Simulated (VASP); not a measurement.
Write the native input for VASP 6.6.1 that does the following.

```
Task                   : band structure
Functional             : LDA
Potentials or basis    : VASP PAW LDA potentials, release 64 (Ga_d, As)
Cutoff                 : 520 eV
k mesh                 : 8 × 6 × 7
Occupations            : gaussian, width 0.02 eV
Spin                   : no spin polarisation
Further INCAR settings : ALGO = Normal; EDIFF = 1e-06
```

The structure of GaAs lies in POSCAR:

```
GaAs                                    
1.0
    4.0351400890      0.0000000000      0.0000000000
    0.0000000000      5.7065498400      0.0000000000
    0.0000000000      0.0000000000      3.9343024308
  Ga              As            
     2     2
Direct
     0.0000000000000000    0.9984210619022491    0.0000000000000000
     0.5000000000000000    0.4984210619022491    0.5000000000000000
     0.0000000000000000    0.2515789380977509    0.5000000000000000
     0.5000000000000000    0.7515789380977509    0.0000000000000000
```

The cell was built by a generator and isn't the measured one.

These files were run (other wordings do the same):

INCAR

```
PREC = Accurate
ENCUT = 520
EDIFF = 1E-6
ISMEAR = 0
SIGMA = 0.02
LREAL = F
LASPH = T
NELM = 60
ALGO = Normal
ISIF = 2
LWAVE = F
LCHARG = F
```

KPOINTS

```
regular mesh
0
Gamma
  8 6 7
```

KPOINTS_OPT

```
path GXSYGZURTZ,YT,UX,SR
20
line-mode
reciprocal
 0.0000000000  0.0000000000  0.0000000000  G
-0.5000000000  0.0000000000  0.0000000000  X

-0.5000000000  0.0000000000  0.0000000000  X
-0.5000000000  0.0000000000 -0.5000000000  S

-0.5000000000  0.0000000000 -0.5000000000  S
 0.0000000000  0.0000000000 -0.5000000000  Y

 0.0000000000  0.0000000000 -0.5000000000  Y
 0.0000000000  0.0000000000  0.0000000000  G

 0.0000000000  0.0000000000  0.0000000000  G
 0.0000000000 -0.5000000000  0.0000000000  Z

 0.0000000000 -0.5000000000  0.0000000000  Z
-0.5000000000 -0.5000000000  0.0000000000  U

-0.5000000000 -0.5000000000  0.0000000000  U
-0.5000000000 -0.5000000000 -0.5000000000  R

-0.5000000000 -0.5000000000 -0.5000000000  R
 0.0000000000 -0.5000000000 -0.5000000000  T

 0.0000000000 -0.5000000000 -0.5000000000  T
 0.0000000000 -0.5000000000  0.0000000000  Z

 0.0000000000  0.0000000000 -0.5000000000  Y
 0.0000000000 -0.5000000000 -0.5000000000  T

-0.5000000000 -0.5000000000  0.0000000000  U
-0.5000000000  0.0000000000  0.0000000000  X

-0.5000000000  0.0000000000 -0.5000000000  S
-0.5000000000 -0.5000000000 -0.5000000000  R
```

Potentials or basis: VASP PAW LDA potentials, release 64 (Ga_d, As).

Run with:

```bash
$ cat potpaw_LDA.64/Ga_d/POTCAR potpaw_LDA.64/As/POTCAR > POTCAR
$ mpirun -np 1 vasp_std > vasp.out
```

It gave:

```json
{
  "Pressure": "-1.8 GPa",
  "Largest force": "0.004 eV/Å",
  "Band gap on the k mesh": "0.18 eV",
  "Band gap along the path": "0.18 eV"
}
```

It took 2.5 min on 1 thread of Intel(R) Xeon(R) Platinum 8559C (Emerald Rapids), with other jobs on the host, peak memory 0.34 GiB.
